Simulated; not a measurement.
**Nb started on a Si site next to a Si vacancy in α-quartz SiO2, 71 atoms, charge −1**

All numbers come from an electronic-structure code (PAW, plane waves, no spin–orbit coupling) at the single k point (¼, ¼, ¼) without its symmetry partners. The atoms were relaxed with PBEsol in a fixed cell; other functionals are single points on those atoms unless said otherwise. The valence top and gap of the host come from its small cell on a dense mesh, with the band extrema sought between the mesh points, lined up by the mean potential, PBEsol gap 5.72 eV, HSE06 gap 7.67 eV, r²SCAN gap 6.49 eV. The charge correction uses an assumed dielectric constant of 4.5.

Relaxed structure:

```
Si Nb O
1.0
     9.90164    0.00000    0.00000
    -4.95082    8.57507    0.00000
     0.00000    0.00000   10.88588
Si Nb O
22 1 48
Direct
  0.23733 0.99754 0.17007
  0.23516 0.49332 0.16759
  0.23586 0.52197 0.66653
  0.72906 0.99379 0.16512
  0.73833 0.00333 0.66833
  0.73581 0.49858 0.16127
  0.73072 0.48960 0.66335
  0.99772 0.22137 0.33397
  0.00714 0.24529 0.83161
  0.99479 0.73266 0.33494
  0.00786 0.73996 0.82134
  0.51563 0.23314 0.33008
  0.48875 0.21595 0.82841
  0.48731 0.74085 0.33818
  0.50176 0.74198 0.83529
  0.27161 0.26597 0.00014
  0.25787 0.75528 0.99953
  0.25346 0.78301 0.50320
  0.76364 0.26156 0.99593
  0.77302 0.26424 0.49389
  0.76918 0.76519 0.99364
  0.75220 0.75562 0.50287
  0.27434 0.26131 0.52350
  0.21382 0.13124 0.10518
  0.22617 0.18387 0.66783
  0.19530 0.61545 0.10120
  0.20714 0.65911 0.61733
  0.70572 0.12879 0.10229
  0.70960 0.13147 0.59949
  0.70826 0.63061 0.09856
  0.69055 0.61602 0.60327
  0.37369 0.07388 0.27377
  0.36714 0.03514 0.79658
  0.35619 0.57631 0.27983
  0.36998 0.58298 0.77136
  0.85531 0.06442 0.27573
  0.87474 0.08410 0.77036
  0.86756 0.57395 0.26682
  0.86633 0.57421 0.76633
  0.46225 0.29178 0.44992
  0.42817 0.29407 0.93203
  0.41560 0.80661 0.44005
  0.42540 0.78906 0.94696
  0.93904 0.29540 0.44062
  0.92843 0.29870 0.93770
  0.90874 0.78188 0.43663
  0.92994 0.79596 0.93037
  0.11490 0.17429 0.40066
  0.13337 0.21614 0.90134
  0.11965 0.69382 0.39645
  0.12875 0.69899 0.89163
  0.65538 0.20489 0.37616
  0.63421 0.20414 0.88922
  0.61715 0.70886 0.40044
  0.63570 0.71009 0.88879
  0.07789 0.34817 0.22431
  0.07835 0.38012 0.72636
  0.07481 0.87253 0.23436
  0.08593 0.87548 0.71693
  0.57465 0.36565 0.22321
  0.57016 0.34883 0.71983
  0.56504 0.86365 0.22474
  0.57681 0.87940 0.73370
  0.31023 0.42815 0.06748
  0.29371 0.45914 0.54950
  0.28702 0.91218 0.06821
  0.26790 0.94690 0.54093
  0.79309 0.42275 0.05702
  0.79465 0.42339 0.55375
  0.79273 0.92211 0.06068
  0.79069 0.91753 0.56830
```

Chemical potentials μ are those of reference phases of the elements at zero temperature by the same functional (the usual solids, diamond for C, grey Sn, and the molecules H2, N2, O2, F2, Cl2, Br2 and S8).

```csv
functional,E(defect) − E(host) − Σ nμ + q·E_VBM (eV),monopole (eV),alignment (eV),formation energy at E_F = VBM (eV),moment (μB),"wall time, shared host"
PBEsol,16.13,0.47,-0.07,16.53,2.0,44 s on NVIDIA GB300 (relaxation)
```

**Question.** Estimate the formation energy and moment that HSE06 gives on these atoms.

**Answer.** 18.51 eV at E_F = VBM (18.12 eV before the monopole term 0.47 eV and the alignment -0.08 eV), moment 2.0 μB. r²SCAN gives 17.26 eV.

HSE06 one-electron levels near the gap (the ten most localised at most), from the host's valence top, not corrected for the charge's images:

```tsv
level (eV)	spin	filling	atoms sharing it	element of the atom with most weight
0.94	up	1.00	3.1	O
1.09	down	1.00	2.2	O
1.60	down	1.00	2.4	O
2.09	down	1.00	3.1	O
3.78	down	0.00	2.1	O
4.12	down	0.00	3.0	O
6.52	up	0.00	2.3	Nb
6.52	down	0.00	2.3	Nb
7.02	up	0.00	2.6	Nb
7.02	down	0.00	2.6	Nb
```

r²SCAN one-electron levels near the gap (the ten most localised at most), from the host's valence top, not corrected for the charge's images:

| level (eV) | spin | filling | atoms sharing it | element of the atom with most weight |
| --- | --- | --- | --- | --- |
| 0.41 | up | 1.00 | 3.1 | O |
| 0.51 | down | 1.00 | 2.6 | O |
| 0.98 | down | 1.00 | 3.2 | O |
| 1.34 | down | 1.00 | 3.2 | O |
| 1.41 | down | 1.00 | 3.3 | O |
| 2.48 | down | 0.00 | 3.4 | O |
| 5.24 | up | 0.00 | 2.3 | Nb |
| 5.24 | down | 0.00 | 2.3 | Nb |
| 5.76 | up | 0.00 | 2.5 | Nb |
| 5.76 | down | 0.00 | 2.5 | Nb |

PBEsol tends to spread a hole over several anions where a hybrid would trap it on one, and single points on PBEsol atoms lack that distortion.

All elements are taken at their own reference at once; growth conditions shift these energies, within the limits that competing phases set.

One k point and a cell of this size can leave errors of several tenths of an eV in such numbers.
